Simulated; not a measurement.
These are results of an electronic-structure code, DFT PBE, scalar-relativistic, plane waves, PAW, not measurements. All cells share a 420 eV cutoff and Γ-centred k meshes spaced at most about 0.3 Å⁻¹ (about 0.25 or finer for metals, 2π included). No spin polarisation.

These are static total energies at zero pressure.

Compare these two cells of Ti5SiN6, each relaxed at this level.

A.

```cif
data_structure
_symmetry_space_group_name_H-M 'P-3m1'
_symmetry_Int_Tables_number 164
_cell_length_a 2.9425
_cell_length_b 2.9425
_cell_length_c 14.9566
_cell_angle_alpha 90.000
_cell_angle_beta 90.000
_cell_angle_gamma 120.000
_cell_volume 112.15
loop_
_atom_site_label
_atom_site_type_symbol
_atom_site_symmetry_multiplicity
_atom_site_Wyckoff_symbol
_atom_site_fract_x
_atom_site_fract_y
_atom_site_fract_z
_atom_site_occupancy
Ti1 Ti 2 d 0.33333 0.66667 0.83226 1
Ti2 Ti 2 d 0.66667 0.33333 0.67284 1
Ti3 Ti 1 a 0.00000 0.00000 0.00000 1
Si1 Si 1 b 0.00000 0.00000 0.50000 1
N1 N 2 c 0.00000 0.00000 0.74994 1
N2 N 2 d 0.33333 0.66667 0.56786 1
N3 N 2 d 0.33333 0.66667 0.08339 1
```

B.

```cif
data_structure
_symmetry_space_group_name_H-M 'P4/mmm'
_symmetry_Int_Tables_number 123
_cell_length_a 2.9741
_cell_length_b 2.9741
_cell_length_c 12.7008
_cell_angle_alpha 90.000
_cell_angle_beta 90.000
_cell_angle_gamma 90.000
_cell_volume 112.34
loop_
_atom_site_label
_atom_site_type_symbol
_atom_site_symmetry_multiplicity
_atom_site_Wyckoff_symbol
_atom_site_fract_x
_atom_site_fract_y
_atom_site_fract_z
_atom_site_occupancy
Ti1 Ti 2 g 0.00000 0.00000 0.82717 1
Ti2 Ti 2 h 0.50000 0.50000 0.33069 1
Ti3 Ti 1 b 0.00000 0.00000 0.50000 1
Si1 Si 1 c 0.50000 0.50000 0.00000 1
N1 N 1 a 0.00000 0.00000 0.00000 1
N2 N 2 h 0.50000 0.50000 0.14563 1
N3 N 2 g 0.00000 0.00000 0.33587 1
N4 N 1 d 0.50000 0.50000 0.50000 1
```

Question: Which placement of the atoms is lower in energy, and by how much?

Answer: A is lower, by 26 meV/atom. The two share one framework of sites and differ in which element sits where. A has Ti and Si ordered on rock salt sites, space group P-3m1 (No. 164), 9.3 Å³/atom and no gap on its mesh; B has Ti and Si ordered on rock salt sites, space group P4/mmm (No. 123), 9.4 Å³/atom and no gap. Counting N atoms around Si and Ti (those within 1.25 times the shortest such distance or 1.15 times the sum of covalent radii, 1.27 where that leaves under three; a plus sign parts nearer from farther groups; a slash parts the counts of unlike sites), A has Ti 3+3/6, Si 6 and B has Ti 5+1/6, Si 2+4. In A, Ti on a site of symmetry 3m has 6 N at 2.10–2.12 Å and 12 Ti at 2.93–3.03 Å; Si is surrounded by 6 N at 1.98 Å; N on its first site has 6 Ti at 2.05–2.10 Å; 4 more sites not described. In B, Ti on a site of symmetry 4mm has 6 N at 2.07–2.20 Å and 8 Ti at 2.91–2.97 Å; around Si lie 2 N at 1.85 Å and 4 N at 2.10 Å; N on a site of symmetry 4/mmm has 4 Si at 2.10 Å and 2 Ti at 2.20 Å; 5 more sites not described. Both come from invented guesses.

For metals, differences of a few meV/atom aren't resolved. Cells relaxed within their symmetry can be saddle points.
